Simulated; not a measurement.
# Na3P: the cell at several levels of theory

The task here is to estimate one member of a computed series from the others.

The runs shown are made with an electronic-structure code. PAW datasets, plane waves, zero pressure. No spin polarisation. The prototype was imposed, so other structures may be more stable.

### The structure to begin with

This is the cell as the run starts from it, not yet at rest; its lengths are not the crystal's.

It is cubic, Fm-3m (No. 225); a = 6.345 Å in the conventional setting, 15.96 Å³ an atom. Around Na lie 4 Na at 2.75 Å and 4 P at 2.75 Å; around Na lie 8 Na at 2.75 Å; around P lie 8 Na at 2.75 Å.

Structure file:

```
Na P
1.0
     0.00000    3.17246    3.17246
     3.17246    0.00000    3.17246
     3.17246    3.17246    0.00000
Na P
3 1
Cartesian
  1.5862 1.5862 1.5862
  4.7587 4.7587 4.7587
  3.1725 3.1725 3.1725
  0.0000 0.0000 0.0000
```

The first run:

Contents of input.yaml:

```yaml
crystal:
  lattice:
    - [0.0, 3.1724589002, 3.1724589002]
    - [3.1724589002, 0.0, 3.1724589002]
    - [3.1724589002, 3.1724589002, 0.0]
  atoms:
    - { symbol: Na, position: [0.25, 0.25, 0.25] }
    - { symbol: Na, position: [0.75, 0.75, 0.75] }
    - { symbol: Na, position: [0.5, 0.5, 0.5] }
    - { symbol: P, position: [0.0, 0.0, 0.0] }
kpoints:
  mp_grid: { grid: [6, 6, 6] }
hamiltonian:
  xc: pbe
scf:
  occupations: { method: fermi_dirac, width: 0.02 }
relax:
  f_tol: 0.005
  cell: {}
```

The run is started by

```console
$ dft run input.yaml --threads 2 --pin off --max-ram 2211MiB --backend cpu --events-out ev --progress --plain --runs-dir out
```

Among the steps run: Relaxing with PBE; Relaxation with r2SCAN; PBEsol: cell and atoms; Relaxation with LDA; Relaxation with HSE06.

One of the session's tables, all rows but one given; the rest of the session is left out.

```
 level  a (Å)  volume (Å³/atom)
   PBE  6.991            21.358
r2SCAN      ?                 ?
PBEsol  6.923            20.742
   LDA  6.795            19.606
 HSE06  6.923            20.734
```

Q: Estimate the row for r2SCAN from the others.

As computed: a (Å): 6.916; volume (Å³/atom): 20.677. In the column «a (Å)» it lies between LDA (6.795) and PBEsol (6.923).

What this shows: The first relaxation changed the volume by +33.8 % from the start. The volume runs from LDA (least) to PBE (most), a spread of 8.9 %, or 2.9 % in length if all axes shared it alike. The meshes differ: PBE 6×6×6, r2SCAN 6×6×6, PBEsol 6×6×6, LDA 6×6×6, HSE06 4×4×4.

Wall-clock times with 4 atoms in the input: LDA relaxation, 6.3 s; PBEsol relaxation, 6.5 s; PBE relaxation, 11 s; r2SCAN relaxation, 15 s; HSE06 relaxation, 53 s. They ran on 2 threads of Arm Neoverse N1. The times give a sense of scale, and aren't a controlled comparison. The hosts were shared, and the program was a development build.
